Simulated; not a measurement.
All numbers below come from DFT PBE, scalar-relativistic, plane waves, PAW. All cells share a 420 eV cutoff and Γ-centred k meshes spaced at most about 0.3 Å⁻¹ (about 0.25 or finer for metals, 2π included). No spin polarisation.

These are static total energies at zero pressure.

Two forms of Ta₄Ge were relaxed alike.

A.

```
CELL_PARAMETERS angstrom
2.33827 1.35000 4.68865
-2.33827 1.35000 4.68865
0.00000 -2.70000 4.68865
ATOMIC_POSITIONS crystal
Ta 0.40229 0.40229 0.40229
Ta 0.59771 0.59771 0.59771
Ta 0.79892 0.79892 0.79892
Ta 0.20108 0.20108 0.20108
Ge 0.00000 0.00000 0.00000
```

B.

```
CELL_PARAMETERS angstrom
-3.57948 3.57948 1.74213
3.57948 -3.57948 1.74213
3.57948 3.57948 -1.74213
ATOMIC_POSITIONS crystal
Ta 0.40705 0.79930 0.20635
Ta 0.59295 0.20070 0.79365
Ta 0.20070 0.40705 0.60776
Ta 0.79930 0.59295 0.39224
Ge 0.00000 0.00000 0.00000
```

Question: Which placement of the atoms is lower in energy, and by how much?

Answer: B is lower, by 90 meV/atom. The two share one framework of sites and differ in which element sits where. A has Ta and Ge ordered on bcc sites, space group R-3m (No. 166), 17.8 Å³/atom and no gap on its mesh; B has Ta and Ge ordered on bcc sites, space group I4/m (No. 87), 17.9 Å³/atom and no gap. Counting Ta atoms around Ge (those within 1.25 times the shortest such distance or 1.15 times the sum of covalent radii; a plus sign parts nearer from farther groups), A has Ge 8+6 and B has Ge 8+4. Both come from invented guesses. The lowest form computed isn't among them: it has space group I4/mmm (No. 139), 17.6 Å³/atom and lies 86 meV/atom below the best shown.

Spin–orbit coupling, which can matter for Ta, is left out. Cells relaxed within their symmetry can be saddle points.
